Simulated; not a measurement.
Theory: DFT PBE, scalar-relativistic, plane waves, PAW. Cutoff 420 eV, Γ-centred meshes of about 0.25 Å⁻¹ or finer for metals and 0.3 Å⁻¹ for insulators (2π included), Gaussian smearing. No spin polarisation.

These are static total energies at zero pressure.

Compare these two cells of Li₃Si₂N₃, each relaxed at this level.

A.

Space group Cmc2_1 (No. 36). a = 8.610 Å, b = 5.257 Å, c = 8.317 Å, α = 90.00°, β = 90.00°, γ = 90.00°
```
atom  site  symmetry       x       y       z
  Li    8b         1  0.1381  0.8777  0.2288
  Li    4a       m.. 0.5000  0.8128  0.0406
  Si    8b         1  0.3607  0.2220  0.9097
   N    8b         1  0.6963  0.9073  0.8977
   N    4a       m.. 0.5000  0.3177  0.7671
```

B.

Space group Pm (No. 6). a = 4.695 Å, b = 2.767 Å, c = 7.026 Å, α = 90.00°, β = 104.37°, γ = 90.00°
```tsv
atom	site	symmetry	x	y	z
Li	1b	m	0.0747	0.5000	0.2872
Li	1a	m	0.8785	0.0000	0.7898
Li	1b	m	0.4944	0.5000	0.0221
Si	1b	m	0.2825	0.5000	0.6414
Si	1a	m	0.6911	0.0000	0.4163
N	1a	m	0.3630	0.0000	0.8167
N	1b	m	0.8776	0.5000	0.5656
N	1a	m	0.3382	0.0000	0.4609
```

Question: Which would you expect to be lower, and how large is the difference?

Answer: A is lower, by 37 meV/atom. A has space group Cmc2_1 (No. 36), 11.8 Å³/atom and a gap of 1.32 eV on its mesh; B has space group Pm (No. 6), 11.1 Å³/atom and no gap. Counting N atoms around Li and Si (those within 1.25 times the shortest such distance or 1.15 times the sum of covalent radii; a plus sign parts nearer from farther groups; a slash parts the counts of unlike sites), A has Li 3, Si 3 and B has Li 2/2+1/3+1, Si 3/5. A holds Si–Si pairs (shortest 2.40 Å); in B the shortest Si–Si distance is 2.77 Å, near bonding range too. The lower one is the more open, so pressure narrows the difference. In A, Li on a site of symmetry 1 has 2 N at 2.02–2.11 Å, 1 N at 2.30 Å, 1 Li at 2.38 Å and 2 Si at 2.49–2.59 Å; around Si lie 3 N at 1.72–1.76 Å, 1 Si at 2.40 Å and 3 Li at 2.49–2.69 Å; N on a site of symmetry 1 is surrounded by 2 Si at 1.72–1.73 Å, 2 Li at 2.11–2.13 Å and 1 Li at 2.30 Å; 2 more sites not described. In B, around Li on its first site lie 2 N at 2.05 Å, 1 N at 2.36 Å, 1 Si at 2.44 Å and 2 Si at 2.61 Å; Si on its first site is surrounded by 5 N at 1.83–1.94 Å, 1 Li at 2.44 Å, 3 Li at 2.61–2.75 Å and 2 Si at 2.77 Å; around N on its first site lie 2 Si at 1.83 Å, 2 Li at 1.98 Å and 1 Li at 2.23 Å; 5 more sites not described. Both come from trial cells of a structure search, whose lowest cell (P1, 10.5 Å³/atom) lies 77 meV/atom below the lower of the two.

Kohn–Sham gaps at this level usually fall short of measured ones. The zero gap of Pm may come from the functional, which often closes small gaps, or the cell may be a true semimetal. Trial moments fell under 0.15 μB along the way in Pm; another start might hold them. With atoms moved at random, A (by 8 meV/atom) fell into a lower structure. B had no clear such test and can be a saddle point. Some types were kept out of the candidates beforehand, so the set may lack a known form.

Wall times, where recorded: PBE single point (2 runs, 8 atoms), 22 to 26 s each; PBE cell relaxation (3 runs, 8 to 16 atoms), 1.7 to 2.9 min each. They ran on one thread of Intel Xeon Platinum 8488C (Sapphire Rapids). Launch command: `dft run input.yaml --threads 1 --pin off --max-ram 2560MiB --backend cpu --events-out ev --progress --plain --runs-dir out`. The times give a sense of scale, and aren't a controlled comparison. The hosts were shared, and the program was a development build.
